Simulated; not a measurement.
Energy ranking of Na₂Yb₃P structures

Level of theory: DFT PBE, scalar-relativistic, plane waves, PAW. All cells share a 420 eV cutoff and Γ-centred k meshes spaced at most about 0.3 Å⁻¹ (about 0.25 or finer for metals, 2π included). No spin polarisation.

The zero of energy is the elements' standard structures at the same level; no fitted shifts are applied. The references include black phosphorus.

Temperature and zero-point effects are left out. The comparison covers the computed candidates alone. The reference form of P is held partly by dispersion forces, which this level lacks. The 4f shell of Yb is treated without a Hubbard U.

Invented guesses were relaxed alike, and ends that match in structure were merged. ΔE counts from the first row. Coordination counts Na or Yb atoms around P (for each partner element, those within 1.25 times its shortest distance or 1.15 times the sum of covalent radii, where it is the nearest in units of that sum or under 1.3; a plus sign parts groups by distance over the sum of covalent radii; the shortest distance is added where it exceeds 1.18 times the sum of covalent radii). The ends were matched against large subsets of the Crystallography Open Database and the Materials Project, so a missing match doesn't prove that a structure is unreported.

```
#            reached from  type and space group  atoms  Å³/atom    coordination  ΔE (meV/atom)  gap on mesh (eV)  in databases
1  Li3Tl2Cd type (P4/mmm)      P4/mmm (No. 123)      6     31.3             P 8              0              0.00      no match
2             random cell       P-6m2 (No. 187)      6     39.5             P 3            167              0.00      no match
3             random cell      P6/mmm (No. 191)      6     28.7             P 8            351              0.00      no match
4             random cell         P4mm (No. 99)      6     39.4           P 2+4            516              0.00      no match
5   DyB2Ru3 type (P6/mmm)      P6/mmm (No. 191)      6     35.9  P 6 from 3.8 Å            903              0.00      no match
6             random cell      P4/mmm (No. 123)      6     37.9             P 2            936              0.00      no match
```

The lowest: Space group P4/mmm (No. 123), tetragonal, a = 3.601 Å, c = 14.464 Å. Around Na lie 4 Na at 3.60 Å, 8 Yb at 3.80–3.86 Å and 1 P at 4.41 Å; around Yb on a site of symmetry 4mm lie 4 P at 2.96 Å, 1 Yb at 3.00 Å, 4 Yb at 3.60 Å and 4 Na at 3.86 Å; Yb on a site of symmetry 4/mmm has 4 Yb at 3.60 Å and 8 Na at 3.80 Å; P has 8 Yb at 2.96 Å, 4 P at 3.60 Å and 2 Na at 4.41 Å. Its energy over the elements is −0.28 eV/atom. Whether it is stable depends on the other phases of the system, which aren't compared here. An observed structure of this formula, if there is one, may be missing.

```cif
data_structure
_symmetry_space_group_name_H-M 'P 1'
_symmetry_Int_Tables_number 1
_cell_length_a 3.6006
_cell_length_b 3.6006
_cell_length_c 14.4640
_cell_angle_alpha 90.000
_cell_angle_beta 90.000
_cell_angle_gamma 90.000
_cell_volume 187.52
loop_
_atom_site_label
_atom_site_type_symbol
_atom_site_fract_x
_atom_site_fract_y
_atom_site_fract_z
_atom_site_occupancy
Na1 Na 0.50000 0.50000 0.30462 1
Na2 Na 0.50000 0.50000 0.69538 1
Yb1 Yb 0.00000 0.00000 0.89623 1
Yb2 Yb 0.00000 0.00000 0.10377 1
Yb3 Yb 0.00000 0.00000 0.50000 1
P1 P 0.50000 0.50000 0.00000 1
```

The second: Space group P-6m2 (No. 187), hexagonal, a = 4.479 Å, c = 13.661 Å. Na is surrounded by 1 Na at 3.58 Å and 3 Yb at 3.84 Å; Yb on a site of symmetry -6m2 has 3 P at 2.59 Å and 6 Yb at 3.40 Å; around Yb on a site of symmetry 3m lie 3 Yb at 3.40 Å, 3 P at 3.40 Å, 3 Na at 3.84 Å and 7 Yb at 4.41–4.48 Å; P is surrounded by 3 Yb at 2.59 Å and 6 Yb at 3.40 Å. Counting Na or Yb atoms around P, the first has P 8 and the second has P 3. Cells relaxed within their symmetry can be saddle points.

```
Na Yb P
1.0
     4.47851    0.00000    0.00000
    -2.23925    3.87850    0.00000
     0.00000    0.00000   13.66120
Na Yb P
2 3 1
Direct
  0.00000 0.00000 0.86891
  0.00000 0.00000 0.13109
  0.66667 0.33333 0.50000
  0.33333 0.66667 0.33872
  0.33333 0.66667 0.66128
  0.00000 0.00000 0.50000
```

Some structure types and database cells were kept out of the candidates from the start, so a known form may be missing.
